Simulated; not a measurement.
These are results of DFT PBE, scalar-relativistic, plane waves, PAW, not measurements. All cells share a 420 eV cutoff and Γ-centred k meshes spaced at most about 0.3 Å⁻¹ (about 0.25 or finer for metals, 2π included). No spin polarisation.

These are static total energies at zero pressure.

Compare these two cells of Na4IN, each relaxed at this level.

A.

```xyz
6
Lattice="4.3781 0.0000 0.0000 0.0000 4.3781 0.0000 0.0000 0.0000 7.5617" Properties=species:S:1:pos:R:3 pbc="T T T"
Na    2.1891    0.0000    5.1219
Na    0.0000    2.1891    2.4398
Na    2.1891    0.0000    2.4398
Na    0.0000    2.1891    5.1219
I     0.0000    0.0000    0.0000
N     2.1891    2.1891    3.7808
```

B.

```xyz
6
Lattice="2.2618 1.3058 8.4652 -2.2618 1.3058 8.4652 0.0000 -2.6117 8.4652" Properties=species:S:1:pos:R:3 pbc="T T T"
Na    0.0000    0.0000   15.0326
Na    0.0000    0.0000    3.8916
Na    0.0000    0.0000   21.5039
Na    0.0000    0.0000   10.3629
I     0.0000    0.0000    0.0000
N     0.0000    0.0000   12.6977
```

Question: Which would you expect to be lower, and how large is the difference?

Answer: B is lower, by 27 meV/atom. A has space group P4/mmm (No. 123), 24.2 Å³/atom and no gap on its mesh; B has space group R-3m (No. 166), 25.0 Å³/atom and no gap. Counting I or N atoms around Na (for each partner element, those within 1.25 times its shortest distance or 1.15 times the sum of covalent radii, where it is the nearest in units of that sum or under 1.3; a plus sign parts groups by distance over the sum of covalent radii; a slash parts the counts of unlike sites), A has Na 4 and B has Na 3+1/4. The lower one is the more open, so pressure narrows the difference. Both come from invented guesses.

The k mesh leaves some 4 meV/atom of noise in the energy of each metallic cell. These runs have no spin–orbit coupling, which can matter for I. Cells relaxed within their symmetry can be saddle points.
